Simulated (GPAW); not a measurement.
A calculation with GPAW 26.7.0 of CuO (ASE script, structure typed inline):

The input run.py:

```python
from ase import Atoms
from ase.dft.bandgap import bandgap
from ase.io import write
from ase.units import Bohr, GPa
from gpaw import GPAW, PW
from gpaw.elf import elf_from_dft_calculation

atoms = Atoms(['Cu', 'Cu', 'O', 'O'],
              cell=[[3.42205097, 0.0, 0.0],
                    [0.0, 3.42205097, 0.0],
                    [0.0, 0.0, 4.26046148]],
              scaled_positions=[[0.0, 0.5, 0.0],
                                [0.5, 0.0, 0.5],
                                [0.0, 0.0, 0.25],
                                [0.0, 0.0, 0.75]],
              pbc=True)

calc = GPAW(mode=PW(800),
            xc='PBE',
            kpts={'size': (8, 8, 6), 'gamma': True},
            occupations={'name': 'fermi-dirac', 'width': 0.05},
            nbands=33,
            convergence={'density': 1e-05, 'energy': 1e-05},
            maxiter=150,
            txt='gpaw.txt')
atoms.calc = calc
energy = atoms.get_potential_energy()
forces = atoms.get_forces()
stress = atoms.get_stress()
calc.write('gs.gpw')
write('result.traj', atoms)
print(f'Energy: {energy:.6f} eV')
print('Forces (eV/A):')
print(forces.round(4))
print('Stress (GPa):', (stress / GPa).round(3))
print('Fermi level:', round(calc.get_fermi_level(), 4), 'eV')
print(f'Gap: {bandgap(calc)[0]:.4f} eV, direct: {bandgap(calc, direct=True)[0]:.4f} eV')

# fields on the real-space grid
write('density.cube', atoms, data=calc.get_pseudo_density() * Bohr**3)
write('potential.cube', atoms, data=calc.get_electrostatic_potential())
write('elf.cube', atoms, data=elf_from_dft_calculation(calc).data)
```

Potentials or basis: GPAW PAW data sets (gpaw-data 1.2.1), pw.

Command:

```bash
$ OMP_NUM_THREADS=1 python run.py
```

Measurements of this composition are mostly on another form, of space group No. 15.

Question: Write the same calculation in another form: ASE script, structure from a POSCAR.

Answer: As run:

Contents of run.py:

```python
from ase.dft.bandgap import bandgap
from ase.io import read, write
from ase.units import Bohr, GPa
from gpaw import GPAW, PW
from gpaw.elf import elf_from_dft_calculation

atoms = read('POSCAR')

calc = GPAW(mode=PW(800),
            xc='PBE',
            kpts={'size': (8, 8, 6), 'gamma': True},
            occupations={'name': 'fermi-dirac', 'width': 0.05},
            nbands=33,
            convergence={'density': 1e-05, 'energy': 1e-05},
            maxiter=150,
            txt='gpaw.txt')
atoms.calc = calc
energy = atoms.get_potential_energy()
forces = atoms.get_forces()
stress = atoms.get_stress()
calc.write('gs.gpw')
write('result.traj', atoms)
print(f'Energy: {energy:.6f} eV')
print('Forces (eV/A):')
print(forces.round(4))
print('Stress (GPa):', (stress / GPa).round(3))
print('Fermi level:', round(calc.get_fermi_level(), 4), 'eV')
print(f'Gap: {bandgap(calc)[0]:.4f} eV, direct: {bandgap(calc, direct=True)[0]:.4f} eV')

# fields on the real-space grid
write('density.cube', atoms, data=calc.get_pseudo_density() * Bohr**3)
write('potential.cube', atoms, data=calc.get_electrostatic_potential())
write('elf.cube', atoms, data=elf_from_dft_calculation(calc).data)
```

The input POSCAR:

```
CuO
1.0
    3.4220509700      0.0000000000      0.0000000000
    0.0000000000      3.4220509700      0.0000000000
    0.0000000000      0.0000000000      4.2604614800
Cu O
2 2
Direct
    0.0000000000      0.5000000000      0.0000000000
    0.5000000000      0.0000000000      0.5000000000
    0.0000000000      0.0000000000      0.2500000000
    0.0000000000      0.0000000000      0.7500000000
```

Potentials or basis: GPAW PAW data sets (gpaw-data 1.2.1), pw.

Command:

```console
$ OMP_NUM_THREADS=1 python run.py
```

Both were run:

|  | ASE script, structure typed inline | ASE script, structure from a POSCAR |
| --- | --- | --- |
| Pressure | -1.6 GPa | -1.6 GPa |
| Band gap on the k mesh | none (metal or under the smearing width) | none (metal or under the smearing width) |

Keys that steer only the numerical path or the files written may differ.

Caveat: with this Cu data set, volumes or pressures lay over 1.5 % or 2 GPa off other programs in two to four cells of ten; the run has no spin polarisation; semilocal functionals often make such compounds metallic where correlation or magnetic order opens a gap, which also shifts bond lengths.

Of two timed runs behind this (PBE single point; inputs of 4 atoms), the shorter took 2.4 min of wall time and the longer 3.1 min, on one thread of Arm Neoverse V1 or Arm Neoverse V2. The hosts were shared with other jobs, which can slow a run.
